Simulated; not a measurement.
Computed with DFT PBE, scalar-relativistic, plane waves, PAW. All cells share a 420 eV cutoff and Γ-centred k meshes spaced at most about 0.3 Å⁻¹ (about 0.25 or finer for metals, 2π included). Spin is collinear in cells that carry moments; the others ran without spin or lost their moments.

Temperature and zero-point effects are left out.

Compare these two cells of KCoF3, each relaxed at this level.

1. (opposed moments near 2.5 μB on the magnetic atoms; signs in the order of the file 0 0 + − 0 0 0 0 0 0)

```yaml
crystal:
  lattice:
    - [5.88179, 0.00000, 0.00000]
    - [0.00000, 5.88179, 0.00000]
    - [0.00000, 0.00000, 3.99553]
  atoms:
    - { symbol: K, position: [0.00000, 0.50000, 0.50000] }
    - { symbol: K, position: [0.50000, 0.00000, 0.50000] }
    - { symbol: Co, position: [0.00000, 0.00000, 0.00000] }
    - { symbol: Co, position: [0.50000, 0.50000, 0.00000] }
    - { symbol: F, position: [0.00000, 0.00000, 0.50000] }
    - { symbol: F, position: [0.25000, 0.25000, 0.00000] }
    - { symbol: F, position: [0.75000, 0.25000, 0.00000] }
    - { symbol: F, position: [0.50000, 0.50000, 0.50000] }
    - { symbol: F, position: [0.75000, 0.75000, 0.00000] }
    - { symbol: F, position: [0.25000, 0.75000, 0.00000] }
```

2. (no moments)

```yaml
crystal:
  lattice:
    - [4.00808, 0.00000, 0.00000]
    - [0.00000, 4.00808, 0.00000]
    - [0.00000, 0.00000, 4.00808]
  atoms:
    - { symbol: K, position: [0.50000, 0.50000, 0.50000] }
    - { symbol: Co, position: [0.00000, 0.00000, 0.00000] }
    - { symbol: F, position: [0.50000, 0.00000, 0.00000] }
    - { symbol: F, position: [0.00000, 0.00000, 0.50000] }
    - { symbol: F, position: [0.00000, 0.50000, 0.00000] }
```

Question: Which magnetic state is lower, and by how much?

Answer: Cell 1 is lower, by 164 meV/atom. The two are one arrangement of atoms in two magnetic states, so this is the energy between those states, with the strain that each brings. Cell 1 has space group P4/mmm (No. 123), 13.8 Å³/atom and no gap on its mesh; cell 2 has the cubic perovskite type, space group Pm-3m (No. 221), 12.9 Å³/atom and no gap. The lower one is the more open, so pressure narrows the difference. Both come from invented guesses.

In such compounds of Co a zero gap at this level may well be an artefact, since no Hubbard U is applied. In Pm-3m an odd number of electrons in the primitive cell allows no gap without spin; a larger cell or a magnetic state could open one. Another magnetic order may lie lower.
